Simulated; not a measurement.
All numbers below come from an electronic-structure code, DFT PBE, scalar-relativistic, plane waves, PAW. Settings: cutoff 420 eV, Γ-centred meshes spaced at most about 0.3 Å⁻¹ (2π included), Gaussian smearing. No spin polarisation.

All energies are static (0 K, no zero-point motion).

Question: Order these relaxed structures of Mg₃Te₂O by energy, lowest first, with the energy over the lowest of them.
A.

Space group Cmcm (No. 63). a = 13.206 Å, b = 6.738 Å, c = 6.168 Å, α = 90.00°, β = 90.00°, γ = 90.00°
```tsv
atom	site	symmetry	x	y	z
Mg	8g	..m	0.6330	0.1744	0.7500
Mg	4a	2/m..	0.0000	0.0000	0.5000
Te	8g	..m	0.8477	0.7452	0.2500
O	4c	m2m	0.0000	0.8106	0.7500
```

B.

Space group Imm2 (No. 44). a = 4.203 Å, b = 13.114 Å, c = 5.335 Å, α = 90.00°, β = 90.00°, γ = 90.00°
```json
{"atom": "Mg", "site": "4d", "symmetry": "m..", "x": "0.0000", "y": "0.1317", "z": "0.1803"}
{"atom": "Mg", "site": "2b", "symmetry": "mm2", "x": "0.5000", "y": "0.0000", "z": "0.8528"}
{"atom": "Te", "site": "4d", "symmetry": "m..", "x": "0.5000", "y": "0.1606", "z": "0.5089"}
{"atom": "O", "site": "2a", "symmetry": "mm2", "x": "0.0000", "y": "0.0000", "z": "0.9988"}
```

C.

Space group P-62m (No. 189). a = 7.261 Å, b = 7.261 Å, c = 6.387 Å, α = 90.00°, β = 90.00°, γ = 120.00°
```json
{"atom": "Mg", "site": "3f", "symmetry": "m2m", "x": "0.7368", "y": "0.0000", "z": "0.0000"}
{"atom": "Te", "site": "2c", "symmetry": "-6..", "x": "0.3333", "y": "0.6667", "z": "0.0000"}
{"atom": "O", "site": "1a", "symmetry": "-62m", "x": "0.0000", "y": "0.0000", "z": "0.0000"}
```

Answer: A (0 meV/atom), B (136 meV/atom), C (301 meV/atom). Counting O or Te atoms around Mg (for each partner element, those within 1.25 times its shortest distance or 1.15 times the sum of covalent radii, where it is the nearest in units of that sum or under 1.3; a plus sign parts groups by distance over the sum of covalent radii; a slash parts the counts of unlike sites): A has Mg 5/2+4; B has Mg 4; C has Mg 3. All come from invented guesses.

No dispersion correction is applied, so the spacing and binding between layers, chains or molecules are poorly described (P-62m), and this can change margins and order among such cells. These runs have no spin–orbit coupling, which can matter for Te. Cells relaxed within their symmetry can be saddle points. Some candidate types were left out of the draw beforehand, so a known form may be missing.
